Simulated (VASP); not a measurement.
**A VASP 6.6.1 single-point calculation on K$_{2}$S**

INCAR

```
ISMEAR = -1
PREC = Accurate
LWAVE = .FALSE.
NELM = 84
IBRION = -1
SIGMA = 0.02
NSW = 0
EDIFF = 1E-7
LREAL = .FALSE.
GGA = PE
NBANDS = 19
ENCUT = 520
ISIF = 2
LCHARG = .FALSE.
LASPH = .TRUE.
ALGO = None
```

KPOINTS

```
KPOINTS created by Atomic Simulation Environment
0
Gamma
6 6 6
0 0 0
```

POSCAR

```
S  K
 1.0000000000000000
     0.0000000000000000    3.5916741460999999    3.7862608029999998
     3.5916741460999999    0.0000000000000000    3.7862608029999998
     3.5916741460999999    3.5916741460999999    0.0000000000000000
 S   K
   1   2
Cartesian
  0.0000000000000000  0.0000000000000000  0.0000000000000000
  1.7958370730499997  1.7958370730499997  1.8931304014999999
  5.3875112191499985  5.3875112191499985  5.6793912044999999
```

The recommended PBE PAW datasets give the neutral cell 24 valence electrons.

Command

```
mpirun -np 1 vasp_std
```

OSZICAR

```
N       E                     dE             d eps       ncg     rms          rms(c)
NONE   1     0.656302894408E+03    0.65630E+03    0.00000E+00     0   0.000E+00
NONE   2     0.656302894408E+03    0.00000E+00    0.00000E+00     0   0.000E+00
NONE   3     0.656302894408E+03    0.00000E+00    0.00000E+00     0   0.000E+00
NONE   4     0.656302894408E+03    0.00000E+00    0.00000E+00     0   0.000E+00
NONE   5     0.656302894408E+03    0.00000E+00    0.00000E+00     0   0.000E+00    0.208E+03
NONE   6     0.877782153639E+03    0.22148E+03    0.00000E+00     0   0.000E+00    0.125E+03
NONE   7     0.106611338841E+04    0.18833E+03    0.00000E+00     0   0.000E+00    0.570E+00
NONE   8     0.107308287480E+04    0.69695E+01    0.00000E+00     0   0.000E+00    0.310E+00
NONE   9     0.107753237780E+04    0.44495E+01    0.00000E+00     0   0.000E+00    0.358E-01
NONE  10     0.107747664749E+04   -0.55730E-01    0.00000E+00     0   0.000E+00    0.285E-02
NONE  11     0.107747711928E+04    0.47179E-03    0.00000E+00     0   0.000E+00    0.182E-02
NONE  12     0.107748935701E+04    0.12238E-01    0.00000E+00     0   0.000E+00    0.233E-03
NONE  13     0.107749061716E+04    0.12602E-02    0.00000E+00     0   0.000E+00    0.512E-04
NONE  14     0.107749095570E+04    0.33853E-03    0.00000E+00     0   0.000E+00    0.688E-05
NONE  15     0.107749095499E+04   -0.70175E-06    0.00000E+00     0   0.000E+00    0.734E-06
NONE  16     0.107749095537E+04    0.37206E-06    0.00000E+00     0   0.000E+00    0.516E-06
NONE  17     0.107749095605E+04    0.68173E-06    0.00000E+00     0   0.000E+00    0.326E-07
NONE  18     0.107749095600E+04   -0.47497E-07    0.00000E+00     0   0.000E+00
   1 F= 0.10774910E+04 E0= 0.10774918E+04  d E =-.165731E-02
```

It converged. Results: gap between bands v and c on the k mesh -55.42 eV (bands overlap: a metal); least direct gap on the k mesh -34.48 eV; pressure 864.6 GPa. Band v is the last that the valence electrons fill when counted band by band, and c is the next.

Task: Find the fault in these files.

Result: No self-consistency without orbitals. On sound settings PBE gives a gap of 2.43 eV on its mesh and a pressure of 1.3 GPa for the intended cell. This run's energy (σ→0) differs from it by 362291 meV an atom.

The VASP run behind this (3 atoms in its input) took 9.7 s of wall time on one MPI rank of Intel Xeon Platinum 8488C. The host was shared with other jobs, which can slow a run.
